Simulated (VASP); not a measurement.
# CdO in VASP: relaxation of the atoms with PBE

Aim: the relaxation of the atoms of CdO with PBE.

Program: VASP 6.6.1. These are calculated values, not measurements. Logs are shortened: lines on timing, memory, paths and dates and some standing lists are left out, and cuts for length are marked.

### 1 Starting point

The cell holds a slab with vacuum, 8 atoms: a = 3.323 Å, b = 3.323 Å, c = 21.050 Å, α = 90.00°, β = 90.00°, γ = 90.00°.

The cell was built by a generator and needn't be a form met in nature.

### 2 Relaxation of the atoms, PBE

Contents of INCAR:

```
SYSTEM = CdO
PREC     = Accurate       ! precision mode
ENCUT    = 520            ! plane-wave cutoff, eV
EDIFF    = 1E-6           ! SCF threshold, eV
ISMEAR   = 0              ! smearing method
SIGMA    = 0.03           ! smearing width, eV
LREAL    = .FALSE.        ! projectors in reciprocal space
LASPH    = .TRUE.         ! aspherical terms in the spheres
NELM     = 120            ! most SCF steps
ALGO     = Normal         ! electronic algorithm
ISIF     = 2              ! what is computed and relaxed
LWAVE    = .FALSE.        ! write WAVECAR
LCHARG   = .FALSE.        ! write CHGCAR
LDIPOL   = .TRUE.       
IDIPOL   = 3            
DIPOL    = 0.5 0.5 0.500
GGA      = PE             ! functional
IBRION   = 2              ! ionic algorithm
NSW      = 90             ! ionic steps
EDIFFG   = -0.01          ! ionic threshold
```

Contents of KPOINTS:

```
regular mesh
0
G
  8 8 1
  0 0 0
```

Contents of POSCAR:

```
CdO
1.0
    3.3234019000      0.0000000000      0.0000000000
    0.0000000000      3.3234019000      0.0000000000
    0.0000000000      0.0000000000     21.0500000000
Cd O
4 4
Direct
    0.0000000000      0.0000000000      0.3325415700
    0.5000000000      0.5000000000      0.4441805200
    1.0000000000      1.0000000000      0.5558194800
    0.5000000000      0.5000000000      0.6674584300
    0.5000000000      0.5000000000      0.3325415700
    0.0000000000      1.0000000000      0.4441805200
    0.5000000000      0.5000000000      0.5558194800
    0.0000000000      1.0000000000      0.6674584300
```

Potentials or basis: VASP PAW PBE potentials, release 64 (Cd, O).

Command:

```
$ cat potpaw_PBE.64/Cd/POTCAR potpaw_PBE.64/O/POTCAR > POTCAR
$ mpirun -np 1 vasp_std > vasp.out
```

OUTCAR:

```text
SYSTEM = CdO
   PREC = Accurate
   ENCUT = 520
   EDIFF = 1E-6
   ISMEAR = 0
   LREAL = .FALSE.
   LASPH = .TRUE.
   NELM = 120
   ISIF = 2
   GGA = PE
   IBRION = 2
   NSW = 90
   EDIFFG = -0.01

 ion  position               nearest neighbor table
   1  0.000  0.000  0.333-   6 2.35   5 2.35   5 2.35   5 2.35   5 2.35   2 3.32   2 3.32   2 3.32
                             2 3.32
   2  0.500  0.500  0.444-   5 2.35   6 2.35   6 2.35   6 2.35   6 2.35   7 2.35   1 3.32   1 3.32
                             1 3.32   1 3.32   3 3.32   3 3.32   3 3.32   3 3.32
   3  0.000  0.000  0.556-   8 2.35   7 2.35   7 2.35   7 2.35   7 2.35   6 2.35   4 3.32   4 3.32
                             4 3.32   4 3.32   2 3.32   2 3.32   2 3.32   2 3.32
   4  0.500  0.500  0.667-   7 2.35   8 2.35   8 2.35   8 2.35   8 2.35   3 3.32   3 3.32   3 3.32
                             3 3.32
   5  0.500  0.500  0.333-   2 2.35   1 2.35   1 2.35   1 2.35   1 2.35
   6  0.000  0.000  0.444-   1 2.35   2 2.35   2 2.35   2 2.35   2 2.35   3 2.35
   7  0.500  0.500  0.556-   4 2.35   3 2.35   3 2.35   3 2.35   3 2.35   2 2.35
   8  0.000  0.000  0.667-   3 2.35   4 2.35   4 2.35   4 2.35   4 2.35

  LATTYP: Found a simple tetragonal cell.
 ALAT       =     3.3234019000
 C/A-ratio  =     6.3338713262

  Lattice vectors:

 A1 = (   3.3234019000,   0.0000000000,   0.0000000000)
 A2 = (   0.0000000000,   3.3234019000,   0.0000000000)
 A3 = (   0.0000000000,   0.0000000000,  21.0500000000)

Analysis of symmetry for initial positions (statically):
=====================================================================
 Subroutine PRICEL returns:
 Original cell was already a primitive cell.

 Routine SETGRP: Setting up the symmetry group for a
 simple tetragonal supercell.

 Subroutine GETGRP returns: Found 16 space group operations
 (whereof  8 operations were pure point group operations)
 out of a pool of 16 trial point group operations.

The static configuration has the point symmetry C_4v.
 The point group associated with its full space group is D_4h.

Analysis of symmetry for dynamics (positions and initial velocities):
=====================================================================
 Subroutine PRICEL returns:
 Original cell was already a primitive cell.

 Routine SETGRP: Setting up the symmetry group for a
 simple tetragonal supercell.

 Subroutine GETGRP returns: Found 16 space group operations
 (whereof  8 operations were pure point group operations)
 out of a pool of 16 trial point group operations.

The dynamic configuration has the point symmetry C_4v.
 The point group associated with its full space group is D_4h.

 Subroutine INISYM returns: Found 16 space group operations
 (whereof  8 operations are pure point group operations),
 and found     1 'primitive' translations

----------------------------------------------------------------------------------------

                                     Primitive cell

  volume of cell :     232.4973

  direct lattice vectors                    reciprocal lattice vectors
     3.323401900  0.000000000  0.000000000     0.300896500  0.000000000  0.000000000
     0.000000000  3.323401900  0.000000000     0.000000000  0.300896500  0.000000000
     0.000000000  0.000000000 21.050000000     0.000000000  0.000000000  0.047505938

  length of vectors
     3.323401900  3.323401900 21.050000000     0.300896500  0.300896500  0.047505938

  position of ions in fractional coordinates (direct lattice)
     0.000000000  0.000000000  0.332541570
     0.500000000  0.500000000  0.444180520
     0.000000000  0.000000000  0.555819480
     0.500000000  0.500000000  0.667458430
     0.500000000  0.500000000  0.332541570
     0.000000000  0.000000000  0.444180520
     0.500000000  0.500000000  0.555819480
     0.000000000  0.000000000  0.667458430

  ion indices of the primitive-cell ions
   primitive index   ion index
[... 55 lines left out ...]
   dimension x,y,z NGX =    28 NGY =   28 NGZ =  160
   dimension x,y,z NGXF=    56 NGYF=   56 NGZF=  320
   ions per type =               4   4
   NGX,Y,Z   is equivalent  to a cutoff of  14.01, 14.01, 12.64 a.u.
   NGXF,Y,Z  is equivalent  to a cutoff of  28.01, 28.01, 25.27 a.u.
 SYSTEM =  CdO
   PREC   = accura    normal or accurate (medium, high low for compatibility)
   ISTART =      0    job   : 0-new  1-cont  2-samecut
   ICHARG =      2    charge: 1-file 2-atom 10-const
   ISPIN  =      1    spin polarized calculation?
   LNONCOLLINEAR =      F non collinear calculations
   LSORBIT =      F    spin-orbit coupling
   LASPH  =      T    aspherical Exc in radial PAW
   ENCUT  =  520.0 eV  38.22 Ry    6.18 a.u.   6.18  6.18 39.14*2*pi/ulx,y,z
   NELM   =    120;   NELMIN=  2; NELMDL= -5     # of ELM steps
   EDIFF  = 0.1E-05   stopping-criterion for ELM
   LREAL  =      F    real-space projection
   EDIFFG = -.1E-01   stopping-criterion for IOM
   NSW    =     90    number of steps for IOM
   IBRION =      2    ionic relax: 0-MD 1-quasi-New 2-CG
   NFREE  =      1    steps in history (QN), initial steepest desc. (CG)
   ISIF   =      2    stress and relaxation
   ISYM   =      2    0-nonsym 1-usesym 2-fastsym
   POTIM  = 0.5000    time-step for ionic-motion
   TEBEG  =    0.0;   TEEND  =   0.0 temperature during run
   PSTRESS=    0.0 pullay stress
   NELECT =      72.0000    total number of electrons
   NUPDOWN=      -1.0000    fix difference up-down
   EMIN   =  10.00;   EMAX   =-10.00  energy-range for DOS
   EFERMI =   0.00;   METHOD = LEGACY
   ISMEAR =     0;   SIGMA  =   0.03  broadening in eV -4-tet -1-fermi 0-gaus
   EFERMI_NEDOS =   21; number of points for ismear=-14 and -15
   IALGO  =     38    algorithm
   IMIX   =      4    mixing-type and parameters
     AMIX     =   0.40;   BMIX     =  1.00
     AMIX_MAG =   1.60;   BMIX_MAG =  1.00
  volume/ion in A,a.u.               =      29.06       196.12
  Fermi-wavevector in a.u.,A,eV,Ry     =   1.107592  2.093045 16.691077  1.226760
  Thomas-Fermi vector in A             =   2.244108
   LORBIT       =      0    0 simple, 1 ext, 2 COOP (PROOUT), +10 PAW based schemes
   GGA     = PE    functional components
   LHFCALC =     F    Hartree Fock is set to
   AEXX    =    0.0000 exact exchange contribution
   IVDW    =     0    specifies the selected vdW correction
   LEPSILON=     F    determine dielectric tensor
   LRPA    =     F    only Hartree local field effects (RPA)
 conjugate gradient relaxation of ions
 non-spin polarized calculation
 Gauss-broadening in eV      SIGMA  =   0.03
  energy-cutoff  :      520.00
  volume of cell :      232.50
 maximum number of plane-waves:      6320
 NGX is ok and might be reduce to    28
   NGX = 13   NGY = 13   NGZ = 79

--------------------------------------- Ionic step        1  -------------------------------------------

 number of electron      72.0000018 magnetization

 Free energy of the ion-electron system (eV)
  ---------------------------------------------------
  ext. energy  EPLUGINS =         0.00000000
  ---------------------------------------------------
  free energy    TOTEN  =       -30.17141405 eV

  energy without entropy =      -30.17056842  energy(sigma->0) =      -30.17099123

------------------------ aborting loop because EDIFF is reached ----------------------------------------

  FORCE on cell =-STRESS in cart. coord.  units (eV):
  Direction    XX          YY          ZZ          XY          YZ          ZX
  --------------------------------------------------------------------------------------
  -------------------------------------------------------------------------------------
  Total        0.4700840      0.4700840      3.3528880      0.0000000      0.0000000      0.0000000
  in kB        3.2394274      3.2394274     23.1053104      0.0000000      0.0000000      0.0000000
  external PRESSURE =       9.8613884 kB  Pullay stress =       0.0000000 kB
[... 107 lines left out ...]
  FREE ENERGIE OF THE ION-ELECTRON SYSTEM (eV)
  ---------------------------------------------------
  free  energy   TOTEN  =       -30.2035891374 eV

  energy  without entropy=      -30.2027397604  energy(sigma->0) =      -30.20316445

[... ionic steps 4 to 7 ...]

--------------------------------------- Ionic step        8  -------------------------------------------

 number of electron      71.9999994 magnetization

 dipolmoment           0.000000      0.000000     -0.000000 electrons x Angstroem

------------------------ aborting loop because EDIFF is reached ----------------------------------------

  FORCE on cell =-STRESS in cart. coord.  units (eV):
  Direction    XX          YY          ZZ          XY          YZ          ZX
  --------------------------------------------------------------------------------------
  -------------------------------------------------------------------------------------
  Total       -1.3044927     -1.3044927     -0.2232748      0.0000000      0.0000000      0.0000000
  in kB       -8.9894763     -8.9894763     -1.5386240      0.0000000      0.0000000      0.0000000
  external PRESSURE =      -6.5058589 kB  Pullay stress =       0.0000000 kB
[... 71 lines left out ...]
--------------------------------------- Ionic step       10  -------------------------------------------

 number of electron      71.9999996 magnetization

 dipolmoment           0.000000      0.000000      0.000000 electrons x Angstroem

 Free energy of the ion-electron system (eV)
  ---------------------------------------------------
  ext. energy  EPLUGINS =         0.00000000
  ---------------------------------------------------
  free energy    TOTEN  =       -30.22711813 eV

  energy without entropy =      -30.22623811  energy(sigma->0) =      -30.22667812

 E-fermi :  -1.7479     XC(G=0):  -5.9583

 val. band max:       -1.7626856559   @ k =   0.5000   0.0000   0.0000
 cond. band min:      -1.0948676510   @ k =   0.1250   0.0000   0.0000
 fundamental gap:      0.6678180048
 Fermi energy:        -1.7479292927

 k-point     1 :       0.0000    0.0000    0.0000
  band No.  band energies     occupation
      1     -18.8500      2.00000
      2     -18.6134      2.00000
      3     -18.3891      2.00000
      4     -18.3453      2.00000
      5      -8.9995      2.00000
      6      -8.9810      2.00000
[... 679 lines left out ...]
     42       6.7102      0.00000
     43       6.8519      0.00000

------------------------ aborting loop because EDIFF is reached ----------------------------------------

 vacuum level on the upper side and lower side of the slab       (xc-potential included)        -0.008        -0.008

  FORCE on cell =-STRESS in cart. coord.  units (eV):
  Direction    XX          YY          ZZ          XY          YZ          ZX
  --------------------------------------------------------------------------------------
  -------------------------------------------------------------------------------------
  Total       -1.2732801     -1.2732801     -0.1650156      0.0000000      0.0000000     -0.0000000
  in kB       -8.7743854     -8.7743854     -1.1371501      0.0000000      0.0000000     -0.0000000
  external PRESSURE =      -6.2286403 kB  Pullay stress =       0.0000000 kB
[... 23 lines left out ...]
  FREE ENERGIE OF THE ION-ELECTRON SYSTEM (eV)
  ---------------------------------------------------
  free  energy   TOTEN  =       -30.2271181310 eV

  energy  without entropy=      -30.2262381133  energy(sigma->0) =      -30.22667812

 reached required accuracy - stopping structural energy minimisation

 vacuum level on the upper side and lower side of the slab         3.069         3.069
```

Run time: 33 min. Hardware: 1 thread of AMD EPYC 7R43 (Zen 3), shared host; peak memory 0.36 GiB.

Results:

```yaml
Free_energy: -30.2271 eV
Energy_gained_by_relaxing: 7.0 meV/atom
Ionic_steps: 10
Largest_force_after_relaxing: 0.009 eV/Å
Band_gap_on_the_k_mesh: none (metal or under the smearing width)
```

Forces in eV/Å, atoms in the order of the input:
```
Cd   0.000  0.000  0.007
Cd   0.000  0.000  0.002
Cd   0.000  0.000 -0.002
Cd   0.000  0.000 -0.007
O    0.000  0.000  0.001
O    0.000  0.000  0.009
O    0.000  0.000 -0.009
O    0.000  0.000 -0.001
```

The path:
```csv
step,energy change (eV),largest force (eV/Å),pressure (GPa)
1,0.0000,0.2504,0.99
2,-0.0102,0.2135,0.83
3,-0.0322,0.1235,0.36
4,-0.0440,0.2284,-0.46
5,-0.0534,0.1058,-0.65
6,-0.0545,0.0525,-0.74
7,-0.0553,0.0286,-0.70
8,-0.0556,0.0120,-0.65
9,-0.0556,0.0138,-0.64
10,-0.0557,0.0095,-0.62
```

Final structure:
```cif
data_structure
_symmetry_space_group_name_H-M 'P 1'
_symmetry_Int_Tables_number 1
_cell_length_a 3.3234
_cell_length_b 3.3234
_cell_length_c 21.0500
_cell_angle_alpha 90.000
_cell_angle_beta 90.000
_cell_angle_gamma 90.000
_cell_volume 232.50
loop_
_atom_site_label
_atom_site_type_symbol
_atom_site_fract_x
_atom_site_fract_y
_atom_site_fract_z
_atom_site_occupancy
Cd1 Cd 0.00000 0.00000 0.32687 1
Cd2 Cd 0.50000 0.50000 0.44178 1
Cd3 Cd 0.00000 0.00000 0.55822 1
Cd4 Cd 0.50000 0.50000 0.67313 1
O1 O 0.50000 0.50000 0.32633 1
O2 O 0.00000 0.00000 0.44205 1
O3 O 0.50000 0.50000 0.55795 1
O4 O 0.00000 0.00000 0.67367 1
```

Levels at points of the mesh, in eV from the Fermi level:
| k point | band 32 | band 33 | band 34 | band 35 | band 36 | band 37 | band 38 | band 39 | band 40 | band 41 |
| --- | --- | --- | --- | --- | --- | --- | --- | --- | --- | --- |
| (0.00, 0.00, 0.00) | -1.60 | -1.50 | -1.50 | -1.37 | -1.37 | -0.28 | 0.89 | 2.48 | 3.60 | 4.52 |
| (0.50, 0.00, 0.00) | -0.53 | -0.05 | -0.05 | -0.01 | -0.01 | 4.51 | 4.51 | 4.82 | 4.82 | 5.07 |
| (0.50, 0.50, 0.00) | -2.48 | -1.99 | -1.99 | -1.44 | -1.44 | 3.37 | 3.37 | 4.68 | 4.68 | 8.46 |
